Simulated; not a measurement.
Cs3Bi: from a trial structure to a relaxed crystal

These are results of DFT PBE, scalar-relativistic, plane waves, PAW, not measurements. Cutoff 420 eV, Γ-centred k mesh, Gaussian smearing, no spin polarisation in the final step.

A relaxed cell is given with its space group left out.

```yaml
crystal:
  lattice:
    - [6.08648, 0.00000, 0.00000]
    - [0.00000, 6.08648, 0.00000]
    - [0.00000, 0.00000, 6.08648]
  atoms:
    - { symbol: Cs, position: [0.00000, 0.50000, 0.50000] }
    - { symbol: Cs, position: [0.50000, 0.00000, 0.50000] }
    - { symbol: Cs, position: [0.50000, 0.50000, 0.00000] }
    - { symbol: Bi, position: [0.00000, 0.00000, 0.00000] }
```

Formation energies are uncorrected and refer to the elements' standard structures at the same level.

What space group does it have?

Pm-3m (No. 221). Conventional cell: a = 6.086 Å. Cs is coordinated by 4 Bi at 4.30 Å and 8 Cs at 4.30 Å; Bi has 12 Cs at 4.30 Å.

What is its formation energy per atom?

-0.20 eV/atom.

Is it a metal?

Yes, bands cross the Fermi level on the 8×8×8 mesh.

The final run used a 8×8×8 mesh on its 4-atom cell and 0.10 eV smearing. The k mesh leaves about 4 meV/atom of noise in metals. Spin–orbit coupling is left out. The cell came from a trial start, so Cs3Bi may not exist in this structure.

Cost: 3 runs of about 4.3 core-minutes in all, on Arm Neoverse V1 (shared hosts).